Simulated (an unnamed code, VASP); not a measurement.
## GaAs: VASP beside the unnamed code

```
CELL_PARAMETERS angstrom
0.05666 2.83309 2.83309
2.83309 0.05666 2.83309
2.88975 2.88975 0.00000
ATOMIC_POSITIONS crystal
Ga 0.00260 0.00260 0.99740
As 0.24740 0.24740 0.25260
```

Change from the starting cell: shear_xy strain +4.0%.

Alike in both runs: task single point; functional r2SCAN; k mesh 8 × 8 × 8; no spin polarisation.

```csv
,VASP,unnamed code
version,VASP 6.6.1,unnamed code
potentials or method,"VASP PAW PBE potentials, release 64 (Ga_d, As)","plane waves, PAW"
plane-wave cutoff (eV),520,500
occupations,"gaussian, width 0.01 eV",fixed
valence electrons in the cell,18,28
```

```csv
,VASP,unnamed code,unnamed code less VASP
gap on the k mesh at the Fermi level (eV),0.75,0.77,+0.020
pressure (GPa),0.2,0.1,-0.10
largest component of the traceless stress (GPa),2.43,2.42,-0.008
```

The two sets of potentials don't hold the same shells in valence.

Caveats: the PAW data sets were made with another functional, which shifts forces and pressure a little (VASP). A k mesh can miss the band edges.

Run times:

|  | VASP | unnamed code |
| --- | --- | --- |
| wall time | not given | 24 s |
| run on | 1 core | 2 threads |
| processor | Intel Xeon 6975P-C (Granite Rapids) | not recorded |
| launch command | `mpirun -np 1 vasp_std > vasp.out` | `dft run input.yaml --threads 2 --pin off --max-ram 2211MiB --backend cpu --events-out ev --progress --plain --runs-dir out` |

Each time is that of a single run on a shared host, so it is rough. A time includes anything else that the run computed. The unnamed code was a development build.
